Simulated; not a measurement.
The calculation used DFT PBE, scalar-relativistic, plane waves, PAW. Several structures of SiTe7 were relaxed, and the powder pattern of one of them was computed from 10° to 70° in 2θ (λ = 1.5406 Å; lines under 1 % are left out).

Cu Kα1 powder pattern (kinematic, no thermal factors).
| 2θ (°) | relative intensity |
| --- | --- |
| 13.92 | 7 |
| 19.29 | 4 |
| 20.18 | 2 |
| 24.60 | 1 |
| 28.06 | 100 |
| 30.88 | 2 |
| 32.02 | 3 |
| 33.21 | 1 |
| 34.81 | 2 |
| 35.33 | 2 |
| 39.16 | 39 |
| 41.02 | 34 |
| 42.65 | 2 |
| 43.52 | 1 |
| 44.44 | 2 |
| 47.26 | 8 |
| 50.43 | 18 |
| 52.96 | 1 |
| 54.86 | 1 |
| 58.01 | 12 |
| 60.66 | 2 |
| 64.33 | 17 |
| 66.95 | 14 |
| 69.71 | 7 |

Task: Which structure gives it?
A.

Space group R3m:H (No. 160). a = 8.795 Å, b = 8.795 Å, c = 11.530 Å, α = 90.00°, β = 90.00°, γ = 120.00°
```tsv
atom	site	symmetry	x	y	z
Si	3a	3m	0.3333	0.6667	0.6442
Te	9b	.m	0.1538	0.3076	0.8529
Te	9b	.m	0.5007	0.4993	0.0129
Te	3a	3m	0.3333	0.6667	0.1785
```

B.

Space group P-3m1 (No. 164). a = 4.130 Å, b = 4.130 Å, c = 16.177 Å, α = 90.00°, β = 90.00°, γ = 120.00°
| atom | site | symmetry | x | y | z |
| --- | --- | --- | --- | --- | --- |
| Si | 1a | -3m. | 0.0000 | 0.0000 | 0.0000 |
| Te | 2d | 3m. | 0.6667 | 0.3333 | 0.9042 |
| Te | 2d | 3m. | 0.6667 | 0.3333 | 0.2437 |
| Te | 2d | 3m. | 0.3333 | 0.6667 | 0.3692 |
| Te | 1b | -3m. | 0.0000 | 0.0000 | 0.5000 |

C.

Space group P4mm (No. 99). a = 8.040 Å, b = 8.040 Å, c = 4.759 Å, α = 90.00°, β = 90.00°, γ = 90.00°
| atom | site | symmetry | x | y | z |
| --- | --- | --- | --- | --- | --- |
| Si | 1a | 4mm | 0.0000 | 0.0000 | 0.4448 |
| Te | 4d | ..m | 0.2401 | 0.2401 | 0.4487 |
| Te | 1b | 4mm | 0.5000 | 0.5000 | 0.6635 |
| Te | 2c | 2mm. | 0.5000 | 0.0000 | 0.6437 |

Result: A. Its strongest line, at 2θ = 28.06°, has d = λ/(2 sin θ) = 3.178 Å and is the (2 0 2) reflection of the conventional R3m cell with a = 8.795 Å, c = 11.530 Å. The others have their strongest lines at 30.0° (B); 18.6° (C).

The cells needn't be stable.
